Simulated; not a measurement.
# Structures of AlP3: which is lowest?

Plane-wave DFT with scalar-relativistic PAW potentials, cutoff 420 eV, Γ-centred meshes chosen by cell and gap, Gaussian smearing with energies taken to zero width. Every cell was relaxed (cell and atoms) in a run of its own, within the symmetry of its start. Functional: PBE.

Relaxed structures (starts from databases or built by putting these elements on another compound's sites):
A. Pm-3m, 4 atoms in the computed cell, a = 3.920 Å; sites (symmetry × multiplicity) Al m-3m × 1, P 4/mm.m × 3; start: built
B. R-3, 8 atoms in the computed cell, a = 5.948 Å, c = 13.987 Å; sites (symmetry × multiplicity) Al 3. × 6, P 1 × 18; start: built
C. R-3c, 8 atoms in the computed cell, a = 4.912 Å, c = 21.089 Å; sites (symmetry × multiplicity) Al -3. × 6, P .2 × 18; start: built
D. P6_3/mcm, 8 atoms in the computed cell, a = 4.638 Å, c = 7.255 Å; sites (symmetry × multiplicity) Al -3.m × 2, P m2m × 6; start: built

Task: Rank them by energy. Could pressure change the order?

Result:
| structure | group | E − E(lowest) (meV/atom) | V (Å³/atom) | gap on mesh (eV) |
| --- | --- | --- | --- | --- |
| C | R-3c | 0.0 | 18.36 | 0.00 |
| B | R-3 | 18.5 | 17.86 | 0.00 |
| D | P6_3/mcm | 85 | 16.90 | 0.00 |
| A | Pm-3m | 409 | 15.06 | 0.00 |

C is lowest, 18 meV/atom under B. D is denser by 1.46 Å³/atom, so pressure favours it: ΔE/ΔV, with ΔE in eV and 1 eV/Å³ = 160.2 GPa, gives about 9 GPa for equal enthalpy if both cells were rigid, a rough figure since the two compress differently. Other structures may lie lower than all of these, and vibrations aren't counted.

Run times: 4 timed runs behind this (PBE cell relaxation; inputs of 4 to 8 atoms) took 17 s to 3.3 min of wall time each, on one thread (processor not recorded). The program was a development build.
